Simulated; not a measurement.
SnGe3O8 on the sites of the rutile structure (relaxed group Cmmm): a single-point calculation in a PAW code (PBE+SOC). The geometry is the r2SCAN minimum.

The input:
```yaml
crystal:
  lattice:
    - [3.2036564914, -3.1564939086, 0.0]
    - [3.2036564914, 3.1564939086, 0.0]
    - [0.0, 0.0, 5.9199021286]
  atoms:
    - { symbol: Ge, position: [0.5, 0.5, 0.0] }
    - { symbol: Ge, position: [0.0, 0.0, 0.7568604777] }
    - { symbol: O, position: [0.1947034501, 0.1947034501, 0.0] }
    - { symbol: O, position: [0.8052965499, 0.8052965499, 0.0] }
    - { symbol: O, position: [0.7002608374, 0.2997391626, 0.7663546454] }
    - { symbol: O, position: [0.2997391626, 0.7002608374, 0.7663546454] }
    - { symbol: Sn, position: [0.5, 0.5, 0.5] }
    - { symbol: Ge, position: [0.0, 0.0, 0.2431395223] }
    - { symbol: O, position: [0.1817435596, 0.1817435596, 0.5] }
    - { symbol: O, position: [0.8182564404, 0.8182564404, 0.5] }
    - { symbol: O, position: [0.7002608374, 0.2997391626, 0.2336453546] }
    - { symbol: O, position: [0.2997391626, 0.7002608374, 0.2336453546] }
kpoints:
  mp_grid: { grid: [6, 6, 4] }
  band_path:
    path:
      - [0.0, 0.0, 0.0]
      - [0.5, 0.5, 0.0]
      - [0.5073065623, 0.4926934377, 0.0]
      - [0.4926934377, -0.4926934377, 0.0]
      - [0.0, 0.0, 0.5]
      - [0.4926934377, -0.4926934377, 0.5]
      - [0.5073065623, 0.4926934377, 0.5]
      - [0.5, 0.5, 0.5]
      - [0.5, 0.0, 0.0]
    npoints: 1
hamiltonian:
  xc: pbe
scf:
  occupations: { method: fixed }
  n_extra_bands: 14
magnetization:
  noncollinear: true
  spin_orbit: true
output:
  forces: true
  stress: true
  eigenvalues: true
  write_density: true
  write_potential: true
  elf: true
  volumetric_format: npy
```

Wall time 19 s on 1 × NVIDIA H100 80GB HBM3 with 2 threads of AMD EPYC 7R13 Processor (Zen 3), with other jobs on the host, load about 0.8 per core; peak host memory 1.6 GiB.

Question: What will the output look like, and what does it show?

Answer: The output, standing remarks left out:
```
Functional definition: PBE
Crystal: 12 atoms, lattice volume = 119.728 Å³
Basis set: ecut = 420 eV, 2347 PW (Γ)
Bands: 118, of which v1, the nominal top of the filled ones, is band 104 counted from 1 (103 counted from 0)
Symmetry: 8 space group operations + 8 with time reversal
Magnetic group: BNS 65.482 (UNI 580)
k-points: 39 of 144
SCF iter   1: HF=-23452.151919 eV  Δρ=1.07e-1  dr2=8.23e0
preconditioner: auto → Resta (q_TF=auto, 2.665 Å⁻¹)  ε∞=3.8  [insulator: Δε(μ)=2.004 eV  ℏωp=34.6 eV]
SCF iter   2: HF=-23450.537537 eV  Δρ=6.75e-2  dr2=2.86e0
SCF iter   3: HF=-23449.870296 eV  Δρ=1.97e-2  dr2=2.18e-1
SCF iter   4: HF=-23449.858343 eV  Δρ=2.78e-3  dr2=7.40e-3
SCF iter   5: HF=-23449.862152 eV  Δρ=1.46e-3  dr2=1.79e-3
SCF iter   6: HF=-23449.863754 eV  Δρ=5.05e-4  dr2=2.52e-4
SCF iter   7: HF=-23449.863370 eV  Δρ=1.72e-4  dr2=2.94e-5
SCF iter   8: HF=-23449.863768 eV  Δρ=5.41e-5  dr2=2.83e-6
SCF iter   9: HF=-23449.863771 eV  Δρ=1.76e-5  dr2=3.44e-7
SCF iter  10: HF=-23449.863772 eV  Δρ=1.32e-5  dr2=1.66e-7
SCF iter  11: HF=-23449.863772 eV  Δρ=2.56e-6  dr2=6.98e-9
SCF 1 converged in 11 iterations: F = -23449.863772 eV  dr2 = 6.98e-9
SCF converged after 11 iterations
Free energy (F): -23449.863772 eV
Fermi energy:    10.164277 eV
--- Forces (eV/Å), atoms counted from 1 ---
  atom   1  Ge      0.00000      0.00000      0.00000
  atom   2  Ge      0.00000      0.00000    -0.02583
  atom   3  O       0.10190      0.00000      0.00000
  atom   4  O     -0.10190      0.00000      0.00000
  atom   5  O       0.00000    -0.04308    -0.03004
  atom   6  O       0.00000      0.04308    -0.03004
  atom   7  Sn      0.00000      0.00000      0.00000
  atom   8  Ge      0.00000      0.00000      0.02583
  atom   9  O       0.06813      0.00000      0.00000
  atom  10  O     -0.06813      0.00000      0.00000
  atom  11  O       0.00000    -0.04308      0.03004
  atom  12  O       0.00000      0.04308      0.03004
--- Stress (GPa, compression-positive) ---
        8.943804       0.000000       0.000000
        0.000000       9.773752       0.000000
        0.000000       0.000000      11.335915
  P = ⅓ Tr σ = 10.0178 GPa (100.178 kbar)
--- Band table (eV; the first three rows and the last of 39) ---
  k-point 0: bands = […, 8.4772, 8.4772, 9.3071, 9.3071, 9.4314, 9.4314, 10.1643, 10.1643, 11.5660, 11.5660, 15.8022, 15.8022, 16.0851, 16.0851, …]
  k-point 1: bands = […, 8.8018, 8.8018, 9.2715, 9.2715, 9.4736, 9.4736, 10.0238, 10.0238, 12.5759, 12.5759, 15.2481, 15.2481, 16.3954, 16.3954, …]
  k-point 2: bands = […, 9.1609, 9.1609, 9.3074, 9.3074, 9.4486, 9.4486, 9.7541, 9.7541, 13.9138, 13.9138, 14.3214, 14.3214, 16.8782, 16.8782, …]
  k-point 38: bands = […, 9.0222, 9.0222, 9.1031, 9.1031, 9.1669, 9.1669, 9.3087, 9.3087, 14.9175, 14.9175, 15.0627, 15.0627, 15.4200, 15.4200, …]
```
Iteration counts and the last digits belong to this one run.

The rows of the band table are 0: (0, 0, 0) = Γ, 1: (0, 0, 1/4), 2: (0, 0, -1/2) = Z, 38: (-1/2, -1/2, -1/2) = T.

Planar averages along the third cell vector, from rho_z.tsv and v_z.tsv (valence density with its augmentation; electrostatic potential energy of an electron, of which only differences have a meaning):
```tsv
z (Å)	ρ (e/Å³)	v_es (eV)
0.00	1.624	2.86
0.15	1.401	3.35
0.44	0.618	6.42
0.59	0.450	8.12
0.74	0.423	8.48
0.89	0.516	7.05
1.18	1.133	3.63
1.33	1.520	2.68
1.48	1.582	2.68
1.63	1.229	3.66
1.92	0.485	7.07
2.07	0.363	8.42
2.22	0.359	8.79
2.37	0.460	8.25
2.66	0.964	6.53
2.81	1.228	6.08
2.96	1.337	5.94
3.11	1.228	6.08
3.40	0.673	7.25
3.55	0.460	8.25
3.70	0.359	8.79
3.85	0.363	8.42
4.14	0.778	5.25
4.29	1.229	3.66
4.44	1.582	2.68
4.59	1.520	2.68
4.88	0.751	5.27
5.03	0.516	7.05
5.18	0.423	8.48
5.33	0.450	8.12
5.62	0.960	4.70
5.77	1.401	3.35
```

PBE+SOC gives a direct gap of 1.40 eV at Γ. The gap is the least over the mesh and the extra points. With the atoms held, the mean pressure is +10.02 GPa (compression positive). The largest force is 0.10 eV/Å.

No magnetic order. The prototype was imposed, so other structures may be more stable.
